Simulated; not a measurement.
How far is this HgBr from the hull?

Level of theory: DFT PBE+D3(BJ), scalar-relativistic, plane waves, PAW. Settings: cutoff 420 eV, Γ-centred meshes spaced at most about 0.3 Å⁻¹, and about 0.25 Å⁻¹ or finer for metals (2π included), Gaussian smearing. No spin polarisation.

The zero of energy is the elements' standard structures at the same level; no fitted shifts are applied. The references include crystalline Br and crystalline Hg.

These are static total energies at zero pressure. Spin–orbit coupling, which can matter for Hg, is left out. In I4/mmm at 29.3 Å³/atom an odd number of electrons in the primitive cell allows no gap without spin; a larger cell or a magnetic state could open one.

The competitors are the elements and 2 reference phases of this chemical system (from databases or known types: HgBr, HgBr2), relaxed at the same level; other known phases may be missing.

The candidate was reached from: sheets of the AgBr type stacked in turn, changed on relaxing.

Space group I4/mmm (No. 139). a = 4.209 Å, b = 4.209 Å, c = 6.608 Å, α = 90.00°, β = 90.00°, γ = 90.00°
```
atom  site  symmetry       x       y       z
  Hg    2b     4/mmm  0.5000  0.5000  0.0000
  Br    2a     4/mmm  0.0000  0.0000  0.0000
```

Question: Where does it stand against these competitors?

Answer: Not the lowest form: another structure of the same formula lies lower. Its formation energy is -0.178 eV/atom. The lowest competing phase at this composition is this:

```
phase       space group  source  share of atoms  ΔE_f (eV/atom)
 HgBr  I4/mmm (No. 139)     COD          1.0000          -0.412
```

The candidate lies 0.23 eV/atom above this phase. The candidate matches no cell in the subsets of the Crystallography Open Database and the Materials Project at hand. The margin is far too high for a likely synthesis.
